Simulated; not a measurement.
LaCuSeO: Se vacancy

Computed with a plane-wave PAW code (scalar-relativistic, PAW set soft_2): PBE, collinear spin, 420 eV cutoff, k-mesh 2×2×2 shifted by half a step.

The relaxed host crystal (Kohn–Sham gap 1.50 eV):

```cif
data_structure
_symmetry_space_group_name_H-M 'P 1'
_symmetry_Int_Tables_number 1
_cell_length_a 4.0755
_cell_length_b 4.0755
_cell_length_c 8.8498
_cell_angle_alpha 90.000
_cell_angle_beta 90.000
_cell_angle_gamma 90.000
_cell_volume 146.99
loop_
_atom_site_label
_atom_site_type_symbol
_atom_site_fract_x
_atom_site_fract_y
_atom_site_fract_z
_atom_site_occupancy
La1 La 0.50000 0.00000 0.13976 1
La2 La 0.00000 0.50000 0.86024 1
Cu1 Cu 0.00000 0.00000 0.50000 1
Cu2 Cu 0.50000 0.50000 0.50000 1
O1 O 0.00000 0.00000 0.00000 1
O2 O 0.50000 0.50000 0.00000 1
Se1 Se 0.50000 0.00000 0.66852 1
Se2 Se 0.00000 0.50000 0.33148 1
```

Supercell of 32 atoms, rows of the matrix [[0,2,0],[2,0,0],[0,0,-1]] times the cell vectors; Se vacancy at (0.500, 0.000, 0.669) in fractions of the cell above. Atoms are relaxed at the host's cell, from a start shaken by 0.03 Å near the defect. The cell loses 1 of its 8 Se, so this is a heavily defective crystal.

Question: How does the lattice relax around the defect, and where do the electrons go?

Answer: Distances from the empty Se site (Å), by shell of the perfect crystal:

| shell | perfect crystal | relaxed, charge 0 |
| --- | --- | --- |
| 4 Cu | 2.53 | 2.20 |
| 4 La | 3.34 | 3.36 |
| 4 O | 3.57 | 3.53 |

| charge | moment of the cell (μB) | gap of the cell on the mesh (eV) | carriers |
| --- | --- | --- | --- |
| 0 | 0.00 | 1.92 | none in the bands |

On this mesh the host's own supercell has a gap of 2.36 eV.

Formation energy of the neutral defect: 2.53 eV, taking atoms from and to the elements' standard states (no corrections for gases), so it belongs to those chemical potentials alone.

Relaxed cell at charge 0:

```
LaCuSeO V_Se charge 0
1.0
     0.0000    8.1510    0.0000
     8.1510    0.0000    0.0000
     0.0000    0.0000   -8.8498
La Cu O Se
8 8 8 7
Direct
  0.0004 0.2499 0.8624
  0.5004 0.2499 0.8636
  0.0004 0.7499 0.8583
  0.5003 0.7499 0.8624
  0.2483 0.5019 0.1427
  0.7525 0.5020 0.1426
  0.2483 0.9977 0.1426
  0.7525 0.9978 0.1426
  0.5011 0.0335 0.4831
  0.0006 0.9966 0.5035
  0.5003 0.4653 0.4829
  0.9999 0.5028 0.5037
  0.2849 0.2491 0.4832
  0.7172 0.2500 0.4832
  0.2469 0.7492 0.5037
  0.7532 0.7502 0.5035
  0.5004 0.4990 0.0068
  0.0004 0.5008 0.0004
  0.5004 0.0008 0.0068
  0.0004 0.9990 0.0003
  0.2513 0.2499 0.0068
  0.7495 0.2499 0.0067
  0.2495 0.7498 0.0004
  0.7513 0.7499 0.0003
  0.0005 0.2497 0.3408
  0.5001 0.7497 0.3409
  0.0001 0.7497 0.3321
  0.2544 0.0034 0.6641
  0.7468 0.0038 0.6643
  0.2540 0.4956 0.6641
  0.7462 0.4963 0.6643
```

Caveats: a moment set at the start was lost; semilocal functionals make gaps too small, which shifts levels too; small supercell, so energies and levels can be off by tenths of an eV; one random start near the defect, so other minima are possible.

Cost: 5 of the runs behind this (inputs of 8 to 32 atoms) took 2.5 s to 4.8 min of wall time each (median 13 s), on 8 threads of Arm Neoverse V2. Of these: PBE single point (32 atoms), 2.5 s; PBE cell relaxation (2 runs, 8 atoms), 13 to 22 s each; PBE relaxation (31 atoms), 4.8 min. Launch command: `dft run input.yaml --threads 8 --pin off --max-ram 14336MiB --backend cpu --events-out ev --progress --plain --runs-dir out`. Each time covers all that its run computed. The machines were shared, and the program was a development build.
